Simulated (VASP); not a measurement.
B2SbN:

```
CELL_PARAMETERS angstrom
1.62376 0.93748 5.32281
-1.62376 0.93748 5.32281
0.00000 -1.87495 5.32281
ATOMIC_POSITIONS crystal
N 0.00597 0.00597 0.00597
Sb 0.50043 0.50043 0.50043
B 0.64195 0.64195 0.64195
B 0.10165 0.10165 0.10165
```

The cell was built by a generator and needn't be a form met in nature.

Base run:

* Program: VASP 6.6.1
* Functional: PBE
* Potentials or basis: VASP PAW PBE potentials, release 64 (N, Sb, B)
* Cutoff: 520 eV
* k mesh: 8 × 8 × 8
* Occupations: fermi-dirac, width 0.02 eV
* Spin: no spin polarisation

Its results: band gap on the k mesh none (metal or under the smearing width); pressure 2.4 GPa; largest force 0.275 eV/Å.

Problem. The run is repeated on the same cell with these changes: functional from PBE to r2SCAN; further incar settings from ALGO = Fast; EDIFF = 1e-06; NBANDS = 16 to ALGO = Normal; EDIFF = 1e-06; NBANDS = 16. What comes out?

Solution. Band gap on the k mesh none (metal or under the smearing width); pressure 0.8 GPa; largest force 0.071 eV/Å.

Caveats: the PAW data sets were made with another functional, which shifts forces and pressure a little (some runs).

Not every run made on this cell is shown here.

Wall-clock times with 4 atoms in the input: PBE single point, 71 s; r2SCAN single point, 4.7 min. They ran on one MPI rank of AMD EPYC 9R45 (Zen 5). Launch command: `mpirun -np 1 vasp_std > vasp.out`. This isn't a like-for-like benchmark. The hosts were shared, so the times are rough.
